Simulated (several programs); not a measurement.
Many methods on one cell: RuClBr (Janus 2H monolayer)

A free-standing Janus 2H monolayer of RuClBr, relaxed with r2SCAN in the unnamed code, was computed with several methods. The sheet's in-plane cell has a = 3.524 Å, b = 3.524 Å (γ = 120.0°), and its outermost atoms lie 3.08 Å apart along the normal. Ru has 3 Br at 2.40 Å and 3 Cl at 2.72 Å; Cl has 3 Ru at 2.72 Å; Br has 3 Ru at 2.40 Å. Note: simulated data, non-magnetic, for a generated structure that need not be the stable one.

```yaml
crystal:
  lattice:
    - [3.52440, 0.00000, 0.00000]
    - [-1.76220, 3.05222, 0.00000]
    - [0.00000, 0.00000, 30.41436]
  atoms:
    - { symbol: Ru, position: [0.33333, 0.66667, 0.29009] }
    - { symbol: Cl, position: [0.66667, 0.33333, 0.34938] }
    - { symbol: Br, position: [0.66667, 0.33333, 0.24827] }
```
Periodic in the plane only; c spans the vacuum.

Gaps and times are for a single point on this cell. Times are rough, from shared hosts (Arm Neoverse V1; Arm Neoverse V2), and each method has its own mesh and cell size. PM6 (MOPAC), PM7 (MOPAC), GFN1-xTB (tblite), GFN2-xTB (tblite) treat a cluster of cells at its zone centre, which samples few k points: where these miss a band edge, the gap comes out too large for that reason alone. Gaps from k meshes are read at a limited set of points (mesh, symmetry points, PBE's band edges), so each method's own least gap may be somewhat smaller. xTB and the PM methods were fitted mostly to molecules, and can miss a solid's gap by electronvolts. Minimal bases can be far off for gaps. Times of the plane-wave ladder aren't listed, since it ran on unlike processors and cards. GLLB-SC's gap includes the derivative discontinuity. d marks a direct gap, i an indirect one (no mark: not told apart), a dash a value that wasn't computed or didn't pass its checks.

```tsv
method	kind	gap (eV)	atoms computed	processor time
GFN1-xTB (tblite)	tight binding	0.53	cluster	–
GFN2-xTB (tblite)	tight binding	0.55	cluster	–
light PBE (260 eV and a coarse mesh)	light plane-wave	0.37 i	3	4 s
PM7 (MOPAC)	semi-empirical	4.39	cluster	–
PBE/single zeta (GPAW)	small basis	0.40 i	3	–
PM6 (MOPAC)	semi-empirical	3.00	cluster	–
PBE	semilocal	0.40 i	3	–
LDA	semilocal	0.33 i	3	–
r2SCAN	semilocal	0.62 i	3	–
GLLB-SC (GPAW)	model potential	1.11	3	–
PBE+SOC	semilocal	0.33 i	3	–
PBE0	hybrid	2.42 i	3	–
HSE06	hybrid	1.66 i	3	–
Hartree-Fock	exact exchange	8.76 d	3	–
r2SCAN0	hybrid	2.74 i	3	–
HSE06+SOC	hybrid	1.53 i	3	–
```

Against HSE06 (1.66 eV) and with closed or daggered gaps left aside, the nearest gap at the points sampled is that of HSE06+SOC (-0.13 eV) and the farthest that of Hartree-Fock (+7.10 eV). HSE06 is only a yardstick of convenience, and nearness to it can be luck.

Only the rows marked +SOC include spin-orbit coupling.
